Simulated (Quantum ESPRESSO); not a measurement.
## TiAs: zone-centre phonons under several settings

```
Ti As
1.0
     3.19461    0.00000    0.00000
     0.00000    3.19461    0.00000
     0.00000    0.00000    3.19461
Ti As
1 1
Direct
  0.50000 0.50000 0.50000
  0.00000 0.00000 0.00000
```

The cell was built by a generator and needn't be a form met in nature.

All runs used Quantum ESPRESSO 7.5; potentials GBRV 1.5 PBEsol; k mesh 8 × 8 × 8; no spin polarisation; cutoff 612 eV; occupations cold, width 0.2 eV.

```csv
level,geometry,volume (Å³/atom),pressure (GPa),lowest optical mode without the field (cm⁻¹)
PBEsol,relaxed at 0 GPa,15.67,0.0,189
PBEsol,relaxed at 5 GPa,15.13,5.0,209
PBEsol,relaxed at 10 GPa,?,10.0,?
PBEsol,relaxed at 20 GPa,13.94,20.0,256
PBEsol,relaxed at 40 GPa,12.87,40.1,302
```

What stands in the row left open?

Volume 14.68 Å³/atom; lowest optical mode without the field 227 cm⁻¹.

Caveats: the mesh is thin for the phonons of a metal; the cell is more than 3 GPa from zero pressure, which shifts response properties (some runs); the volume moved by over 15 % at a fixed basis, so the end points are rough (some runs).

For the row left open. Caveat: the mesh is thin for the phonons of a metal; the cell is more than 3 GPa from zero pressure, which shifts response properties.

Cost: 5 timed runs behind this (PBEsol phonon) needed 2 to 2.3 min of wall time each (median 2.3 min), on one thread of Arm Neoverse V2. The hosts were shared with other jobs.
